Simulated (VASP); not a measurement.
# GaN: NMR shieldings and orbital susceptibility, by functional

GaN, F-43m (no. 216), 2 atoms in the cell.

| Functional | Shielding of N (ppm) | Shielding of Ga (ppm) | Orbital susceptibility (1e-6 cm³ per mole of cells) |
|---|---|---|---|
| RPBE | 115.9 | 1377.8 | -30.8 |
| BLYP | 112.2 | 1345.2 | -30.1 |

Limits: The pGv and vGv forms of the susceptibility differ by more than 5 %, and the shieldings take over part of that uncertainty through the G = 0 term.

## Input of the first row

INCAR:
```
SYSTEM = GaN
  GGA = RP
  PREC = Accurate
  ENCUT = 650
  EDIFF = 1E-8
  LREAL = .False.
  LASPH = .True.
  ALGO = Normal
  NELM = 120
  LWAVE = .False.
  LCHARG = .False.
  LCHIMAG = .True.
  LNMR_SYM_RED = .True.
  NLSPLINE = .True.
  ISMEAR = 0
  SIGMA = 0.01
  KPAR = 2
```

KPOINTS:
```
k-points
0
Gamma
  9 9 9
```

POSCAR:
```
GaN
1.0
    0.0000000000      2.2535006075      2.2535006075
    2.2535006075      0.0000000000      2.2535006075
    2.2535006075      2.2535006075      0.0000000000
Ga N
1 1
Direct
    0.0000000000      0.0000000000      0.0000000000
    0.2500000000      0.2500000000      0.2500000000
```

Commands:
```
cat potpaw_PBE.64/Ga_d/POTCAR potpaw_PBE.64/N/POTCAR > POTCAR
mpirun -np 2 vasp_std > vasp.out
```

Changes of the last row against the first:
```
- GGA = RP
+ GGA = B5
+ ALDAX = 1.0
+ AGGAX = 1.0
+ AGGAC = 1.0
+ ALDAC = 0.0
```

VASP 6.6.1 took 241 s on 2 cores (Intel Xeon Platinum 8259CL @ 2.50GHz (Skylake/Cascade Lake)), a shared host.
